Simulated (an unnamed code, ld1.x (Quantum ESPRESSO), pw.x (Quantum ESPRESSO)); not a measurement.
## potassium: does the TM potential hold in the solid?

K (Z = 19), norm-conserving Troullier–Martins (Kleinman–Bylander form), made with ld1.x (Quantum ESPRESSO) 7.5 (PBEsol, scalar-relativistic). Core [Ar], reference 3d1 4s0 4p0. Waves: 4p (bound, empty): rc 4.20 bohr; 3d (bound): rc 4.20 bohr; 4s (bound, empty): rc 3.55 bohr. Local part: the s channel. Core correction: none.

Crystal test: sc K in pw.x 7.5, no spin, 8³ k-points, Fermi–Dirac smearing 0.01 Ry, cutoffs 35/140 Ry. The reference is all-electron LAPW (unnamed code) with the same functional, mesh and smearing; V0 and B0 come from Birch–Murnaghan fits to the pressures at five volumes. Errors are pseudo minus all-electron; Δ is the rms difference of the E(V) curves that follow from these fits, minima aligned, over ±6 % about the mean V0. Mesh and smearing are coarse, so the numbers serve the comparison and aren't converged zero-temperature values; the lattice is a test structure that the element need not adopt.

All-electron: a0 = 4.241 Å (V0 = 76.30 Å³/atom), B0 = 2.8 GPa.

How far does the potential miss the all-electron equation of state?

mean pressure error (GPa): -0.16. The pressure does not cross zero within the volumes sampled, so no fit is given. The largest radius (4.20 bohr) exceeds half the bond length (4.00 bohr), so the spheres overlap, which is one possible source of error among others. This is a poor potential for the solid.

```csv
V (Å³/atom),P all-electron (GPa),P pseudo (GPa)
72.273,0.17,-0.03
74.175,0.08,-0.09
76.077,0.01,-0.15
77.979,-0.06,-0.20
79.881,-0.12,-0.25
```

At the middle volume, how do free energy and pressure move when the wave cutoff is lowered (ecutrho kept at four times it)?

```json
{"cutoff (Ry)": "16", "shift of F (meV/atom)": "+0.1", "shift of P (GPa)": "+0.00"}
{"cutoff (Ry)": "21", "shift of F (meV/atom)": "+0.0", "shift of P (GPa)": "+0.00"}
{"cutoff (Ry)": "28", "shift of F (meV/atom)": "+0.0", "shift of P (GPa)": "+0.00"}
```

Input at the middle volume:

```
&control
  calculation='scf', prefix='x', pseudo_dir='./', outdir='./tmp', tstress=.true., disk_io='none'
/
&system
  ibrav=0, nat=1, ntyp=1, ecutwfc=35, ecutrho=140, nbnd=7,
  occupations='smearing', smearing='fd', degauss=0.01
/
&electrons
  conv_thr=1e-09, mixing_beta=0.4, electron_maxstep=70
/
ATOMIC_SPECIES
K 1.0 K.UPF
CELL_PARAMETERS angstrom
  4.23725362 0.00000000 0.00000000
  0.00000000 4.23725362 0.00000000
  0.00000000 0.00000000 4.23725362
ATOMIC_POSITIONS crystal
K 0.0000 0.0000 0.0000
K_POINTS automatic
8 8 8 0 0 0
```

```bash
pw.x < K.scf.in > K.scf.out
```

Lines of the output:

```
Message from routine setup:
     using ibrav=0 with symmetry is DISCOURAGED, use correct ibrav instead
     lattice parameter (alat)  =       8.0072  a.u.
     unit-cell volume          =     513.3930 (a.u.)^3
     number of electrons       =         1.00
     number of Kohn-Sham states=            7
     kinetic-energy cutoff     =      35.0000  Ry
     charge density cutoff     =     140.0000  Ry
     scf convergence threshold =      1.0E-09
     Exchange-correlation= PBESOL
     number of k points=    35  Fermi-Dirac smearing, width (Ry)=  0.0100
     iteration #  1     ecut=    35.00 Ry     beta= 0.40
     total energy              =      -0.38176362 Ry
     estimated scf accuracy    <       0.00378604 Ry
     iteration #  2     ecut=    35.00 Ry     beta= 0.40
     total energy              =      -0.38275612 Ry
     estimated scf accuracy    <       0.00134710 Ry
     iteration #  3     ecut=    35.00 Ry     beta= 0.40
     total energy              =      -0.38283589 Ry
     estimated scf accuracy    <       0.00000235 Ry
     iteration #  4     ecut=    35.00 Ry     beta= 0.40
     c_bands:  1 eigenvalues not converged
     c_bands:  1 eigenvalues not converged
     total energy              =      -0.38284288 Ry
     estimated scf accuracy    <       0.00000073 Ry
     iteration #  5     ecut=    35.00 Ry     beta= 0.40
     total energy              =      -0.38284339 Ry
     estimated scf accuracy    <       0.00000017 Ry
     iteration #  6     ecut=    35.00 Ry     beta= 0.40
     total energy              =      -0.38284350 Ry
     estimated scf accuracy    <          9.2E-09 Ry
     iteration #  7     ecut=    35.00 Ry     beta= 0.40
     total energy              =      -0.38284351 Ry
     estimated scf accuracy    <          4.8E-09 Ry
     iteration #  8     ecut=    35.00 Ry     beta= 0.40
     the Fermi energy is    -0.5196 ev
!    total energy              =      -0.38284351 Ry
     estimated scf accuracy    <          4.2E-10 Ry
     smearing contrib. (-TS)   =      -0.00321054 Ry
     The total energy is F=E-TS. E is the sum of the following terms:
     one-electron contribution =       0.21709920 Ry
     hartree contribution      =       0.00089245 Ry
     xc contribution           =      -0.24328345 Ry
     ewald contribution        =      -0.35434117 Ry
     convergence has been achieved in   8 iterations
          total   stress  (Ry/bohr**3)                   (kbar)     P=       -1.53
     Message from routine punch:
     Nothing written, as per user request (disk_io='none')
```

The run at the middle volume (35 k-points, 8 iterations) took about 3.7 s on one core of a shared host (Neoverse-V1, 32 threads, 247 GiB, load 13).
